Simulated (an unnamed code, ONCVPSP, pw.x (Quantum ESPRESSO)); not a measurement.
**Equation-of-state test of one ONCV potential (cobalt)**

* Element: Co (Z = 27)
* Generator: ONCVPSP 4.0.1.1 (patched build)
* Type: optimised norm-conserving Vanderbilt (ONCV)
* Functional: PBE
* Relativity: scalar-relativistic
* Frozen core: [Ne]
* Valence charge: 17
* Reference configuration: 3s2 3p6 3d7 4s2
* Partial waves: 3s+4s: rc 1.30 bohr, ncon 3, nbas 6, qcut 9.7 1/bohr, 3 projectors, debl 1.5 Ha; 3p: rc 1.05 bohr, ncon 4, nbas 8, qcut 10.4 1/bohr, 2 projectors, debl 2.9 Ha; 3d: rc 1.70 bohr, ncon 3, nbas 7, qcut 9.4 1/bohr, 1 projector; f scattering state at 0.09 Ha: rc 1.05 bohr, ncon 4, nbas 9, qcut 12.1 1/bohr, local
* Local potential: the f channel
* Core correction: Teter function, fcfact 5.5, rcfact 1.6

Atomic tests: cutoffs needed: 37 Ha and 43 Ha (the cutoffs (Ha) at which the residual kinetic energy of the hardest occupied pseudo-wave falls to 1 and 0.1 mHa per electron); ghost test: no bound ghost flagged; GHOST(+) flags only above 600 eV; largest excitation error: +66 meV (all-electron minus pseudo) for 3s2 3p6 3d8 4s0, out of 4 test configurations.

Crystal test: bcc Co in pw.x 7.5, no spin, 17³ k-points, Fermi–Dirac smearing 0.01 Ry, cutoffs 100/400 Ry. The lattice is a test structure that the element need not adopt, and mesh and smearing are coarse. Spin polarisation and strong correlation are left out, which matters for this element.

pw.x input:

```
&control
  calculation='scf', prefix='x', pseudo_dir='./', outdir='./tmp', tstress=.true., disk_io='none'
/
&system
  ibrav=0, nat=1, ntyp=1, ecutwfc=100, ecutrho=400, nbnd=17,
  occupations='smearing', smearing='fd', degauss=0.01
/
&electrons
  conv_thr=1e-09, mixing_beta=0.4, electron_maxstep=70
/
ATOMIC_SPECIES
Co 1.0 Co.UPF
CELL_PARAMETERS angstrom
  -1.38461036 1.38461036 1.38461036
  1.38461036 -1.38461036 1.38461036
  1.38461036 1.38461036 -1.38461036
ATOMIC_POSITIONS crystal
Co 0.0000 0.0000 0.0000
K_POINTS automatic
17 17 17 0 0 0
```

```bash
pw.x < Co.scf.in > Co.scf.out
```

How does the run end?

It converges; the pressure is 1.49 GPa against -0.22 GPa from all-electron LAPW.  The log shows:

```
     using ibrav=0 with symmetry is DISCOURAGED, use correct ibrav instead
     lattice parameter (alat)  =       4.5320  a.u.
     unit-cell volume          =      71.6538 (a.u.)^3
     number of electrons       =        17.00
     number of Kohn-Sham states=           17
     kinetic-energy cutoff     =     100.0000  Ry
     charge density cutoff     =     400.0000  Ry
     scf convergence threshold =      1.0E-09
     Exchange-correlation= PBE
     number of k points=   165  Fermi-Dirac smearing, width (Ry)=  0.0100
     iteration #  1     ecut=   100.00 Ry     beta= 0.40
     total energy              =    -296.01335455 Ry
     estimated scf accuracy    <       0.00319025 Ry
     iteration #  2     ecut=   100.00 Ry     beta= 0.40
     total energy              =    -296.01412886 Ry
     estimated scf accuracy    <       0.00050190 Ry
     iteration #  3     ecut=   100.00 Ry     beta= 0.40
     total energy              =    -296.01420658 Ry
     estimated scf accuracy    <       0.00006180 Ry
     iteration #  4     ecut=   100.00 Ry     beta= 0.40
     total energy              =    -296.01421043 Ry
     estimated scf accuracy    <       0.00000087 Ry
     iteration #  5     ecut=   100.00 Ry     beta= 0.40
     total energy              =    -296.01421057 Ry
     estimated scf accuracy    <       0.00000014 Ry
     iteration #  6     ecut=   100.00 Ry     beta= 0.40
     the Fermi energy is    19.6859 ev
!    total energy              =    -296.01421059 Ry
     estimated scf accuracy    <          4.6E-10 Ry
     smearing contrib. (-TS)   =      -0.01407381 Ry
     The total energy is F=E-TS. E is the sum of the following terms:
     one-electron contribution =    -122.83582202 Ry
     hartree contribution      =      73.31541502 Ry
     xc contribution           =     -45.50043459 Ry
     ewald contribution        =    -200.97929519 Ry
     convergence has been achieved in   6 iterations
          total   stress  (Ry/bohr**3)                   (kbar)     P=       14.86
     Message from routine punch:
     Nothing written, as per user request (disk_io='none')
```

Cost: one of the runs behind this, made with ONCVPSP, took 6.1 s (wall time) on one thread of Arm Neoverse N1. Command: `oncvpsp.x < Co.dat > Co.out`. The machine was shared with other jobs.
